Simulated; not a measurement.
Energy ranking of HfAl2N3 structures

Method: DFT PBE, scalar-relativistic, plane waves, PAW. Settings: cutoff 420 eV, Γ-centred meshes spaced at most about 0.3 Å⁻¹, and about 0.25 Å⁻¹ or finer for metals (2π included), Gaussian smearing. No spin polarisation.

The zero of energy is the elements' standard structures at the same level (N₂ as a molecule); no fitted shifts are applied.

These are static total energies at zero pressure. The comparison covers the computed candidates alone. For metals, differences of a few meV/atom aren't resolved. Spin–orbit coupling, which can matter for Hf, is left out.

Invented guesses were relaxed alike, and ends that match in structure were merged. ΔE counts from the first row. Coordination counts N atoms around Al and Hf (those within 1.25 times the shortest such distance or 1.15 times the sum of covalent radii, 1.27 where that leaves under three; a plus sign parts nearer from farther groups). The ends were matched against large subsets of the Crystallography Open Database and the Materials Project, so a missing match doesn't prove that a structure is unreported.

```tsv
#	reached from	type and space group	atoms	Å³/atom	coordination	ΔE (meV/atom)	gap on mesh (eV)	in databases
1	Hf and Al ordered on wurtzite sites	P3m1 (No. 156)	12	12.1	Hf 4, Al 4	0	0.00	no match
2	Hf and Al ordered on rock salt sites	P-3m1 (No. 164)	6	9.6	Hf 6, Al 6	33	0.00	no match
3	Hf and Al ordered on wurtzite sites	P6_3mc (No. 186)	12	12.2	Hf 4, Al 4	56	0.00	no match
4	Hf and Al ordered on rock salt sites	I4/mmm (No. 139)	6	9.9	Hf 6, Al 1+5	143	0.00	no match
5	Hf/Al ordered on a cell of HfN	P-3m1 (No. 164)	12	10.1	Hf 6, Al 6	352	0.00	no match
6	Hf/Al ordered on a cell of HfN	P6_3/mmc (No. 194)	12	10.0	Hf 6, Al 6	372	0.00	no match
7	Hf/Al ordered on a cell of HfN	P-6m2 (No. 187)	12	10.0	Hf 6, Al 6	376	0.00	no match
```

The lowest: Space group P3m1 (No. 156), trigonal, a = 3.242 Å, c = 15.967 Å. Hf on its first site is surrounded by 4 N at 2.09–2.15 Å; around Hf on its second site lie 3 N at 2.05 Å and 1 N at 2.21 Å; Al on its first site has 4 N at 1.92–1.95 Å; around Al on its second site lie 4 N at 1.92–1.95 Å; around N on its first site lie 4 Al at 1.92–1.95 Å; 7 more sites not described. Its energy over the elements is −1.23 eV/atom. A negative formation energy is needed for stability but isn't enough: competing phases decide. An observed structure of this formula, if there is one, may be missing.

```
Hf Al N
1.0
     3.24245    0.00000    0.00000
    -1.62123    2.80805    0.00000
     0.00000    0.00000   15.96740
Hf Al N
2 4 6
Cartesian
  0.0000 0.0000 13.1769
  1.6212 0.9360 0.2065
  0.0000 0.0000 2.9653
  0.0000 0.0000 7.8739
  1.6212 0.9360 5.4180
  1.6212 0.9360 10.3269
  0.0000 0.0000 4.8859
  0.0000 0.0000 9.7948
  0.0000 0.0000 15.3275
  1.6212 0.9360 2.4206
  1.6212 0.9360 7.3384
  1.6212 0.9360 12.2376
```

The second: Space group P-3m1 (No. 164), trigonal, a = 2.980 Å, c = 7.516 Å. Hf is surrounded by 6 N at 2.26 Å, 6 Hf at 2.98 Å and 6 Al at 3.10 Å; Al is surrounded by 6 N at 2.05–2.08 Å, 9 Al at 2.91–2.98 Å and 3 Hf at 3.10 Å; N on a site of symmetry 3m is surrounded by 3 Al at 2.05 Å and 3 Hf at 2.26 Å; around N on a site of symmetry -3m lie 6 Al at 2.08 Å. Counting N atoms around Al and Hf, the first has Hf 4, Al 4 and the second has Hf 6, Al 6. Cells relaxed within their symmetry can be saddle points. Some candidate types were left out of the draw beforehand, so a known form may be missing.
